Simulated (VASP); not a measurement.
# Pt: response to an epitaxial strain

Pt, Fm-3m (no. 225), 4 atoms in the cell. PBE, relaxations at fixed in-plane lattice; PAW potentials Pt (PBE set).

## Input

INCAR.step1:
```
SYSTEM = Pt
PREC = Accurate ; ENCUT = 400
EDIFF = 1E-8 ; ISMEAR = 1
SIGMA = 0.2 ; LREAL = .FALSE.
LASPH = .TRUE. ; NELM = 100
ALGO = Normal ; LWAVE = .FALSE.
LCHARG = .FALSE. ; IBRION = 2
NSW = 60 ; ISIF = 3
EDIFFG = -0.002 ; POTIM = 0.5
KPAR = 4
```

INCAR.step2, as INCAR.step1 but for:
```
- EDIFFG = -0.002
+ EDIFFG = -5E-4
+ LATTICE_CONSTRAINTS = .FALSE. .FALSE. .TRUE.
```

KPOINTS:
```
Automatic mesh
0
Gamma
  14 14 14
  0 0 0
```

POSCAR.step1:
```
Pt
1.0
    3.9218000000      0.0000000000      0.0000000000
    0.0000000000      3.9218000000      0.0000000000
    0.0000000000      0.0000000000      3.9218000000
Pt
4
Direct
    0.0000000000      0.0000000000      0.0000000000
    0.0000000000      0.5000000000      0.5000000000
    0.5000000000      0.0000000000      0.5000000000
    0.5000000000      0.5000000000      0.0000000000
```

POSCAR.step2:
```
Pt
1.0
    3.9668515797      0.0000000000      0.0000000000
    0.0000000000      3.9668515797      0.0000000000
    0.0000000000      0.0000000000      3.9668515797
Pt
4
Direct
    0.0000000000      0.0000000000      0.0000000000
    0.0000000000      0.5000000000      0.5000000000
    0.5000000000      0.0000000000      0.5000000000
    0.5000000000      0.5000000000      0.0000000000
```

POSCAR.step4:
```
Pt
1.0
    3.9470173218      0.0000000000      0.0000000000
    0.0000000000      3.9470173218      0.0000000000
    0.0000000000      0.0000000000      3.9668515797
Pt
4
Direct
    0.0000000000      0.0000000000      0.0000000000
    0.0000000000      0.5000000000      0.5000000000
    0.5000000000      0.0000000000      0.5000000000
    0.5000000000      0.5000000000      0.0000000000
```

POSCAR.step6:
```
Pt
1.0
    3.9569344507      0.0000000000      0.0000000000
    0.0000000000      3.9569344507      0.0000000000
    0.0000000000      0.0000000000      3.9668515797
Pt
4
Direct
    0.0000000000      0.0000000000      0.0000000000
    0.0000000000      0.5000000000      0.5000000000
    0.5000000000      0.0000000000      0.5000000000
    0.5000000000      0.5000000000      0.0000000000
```

POSCAR.step8:
```
Pt
1.0
    3.9767687086      0.0000000000      0.0000000000
    0.0000000000      3.9767687086      0.0000000000
    0.0000000000      0.0000000000      3.9668515797
Pt
4
Direct
    0.0000000000      0.0000000000      0.0000000000
    0.0000000000      0.5000000000      0.5000000000
    0.5000000000      0.0000000000      0.5000000000
    0.5000000000      0.5000000000      0.0000000000
```

POSCAR.step10:
```
Pt
1.0
    3.9866858376      0.0000000000      0.0000000000
    0.0000000000      3.9866858376      0.0000000000
    0.0000000000      0.0000000000      3.9668515797
Pt
4
Direct
    0.0000000000      0.0000000000      0.0000000000
    0.0000000000      0.5000000000      0.5000000000
    0.5000000000      0.0000000000      0.5000000000
    0.5000000000      0.5000000000      0.0000000000
```

Commands (each step's output is kept before the next begins):
```
cat potpaw_PBE.64/Pt/POTCAR > POTCAR
cp INCAR.step1 INCAR
cp POSCAR.step1 POSCAR
mpirun -np 4 vasp_std > vasp.out
# POSCAR: the relaxed cell with a and b scaled by 1
cp INCAR.step2 INCAR
cp POSCAR.step2 POSCAR
mpirun -np 4 vasp_std > vasp.out
cp CONTCAR POSCAR
mpirun -np 4 vasp_std > vasp.out
# POSCAR: the relaxed cell with a and b scaled by 0.995
cp POSCAR.step4 POSCAR
mpirun -np 4 vasp_std > vasp.out
cp CONTCAR POSCAR
mpirun -np 4 vasp_std > vasp.out
# POSCAR: the relaxed cell with a and b scaled by 0.9975
cp POSCAR.step6 POSCAR
mpirun -np 4 vasp_std > vasp.out
cp CONTCAR POSCAR
mpirun -np 4 vasp_std > vasp.out
# POSCAR: the relaxed cell with a and b scaled by 1.0025
cp POSCAR.step8 POSCAR
mpirun -np 4 vasp_std > vasp.out
cp CONTCAR POSCAR
mpirun -np 4 vasp_std > vasp.out
# POSCAR: the relaxed cell with a and b scaled by 1.005
cp POSCAR.step10 POSCAR
mpirun -np 4 vasp_std > vasp.out
cp CONTCAR POSCAR
mpirun -np 4 vasp_std > vasp.out
```

## Result

- d ln c / d ln a, c relaxed at each in-plane lattice: -1.43
- Biaxial modulus (GPa): 213

Cells held at set in-plane strains, c relaxed:

| In-plane strain (%) | c (Å) | In-plane stress (GPa, compression positive) | Energy (meV/atom) |
|---|---|---|---|
| -0.5 | 3.9959 | 1.15 | 0.6 |
| -0.2 | 3.9818 | 0.57 | 0.2 |
| 0.0 | 3.9677 | 0.02 | 0.0 |
| 0.2 | 3.9534 | -0.50 | 0.1 |
| 0.5 | 3.9391 | -0.98 | 0.5 |

VASP 6.6.1 took 891 s on 4 cores (Intel Xeon 6975P-C (Granite Rapids)), a shared host.
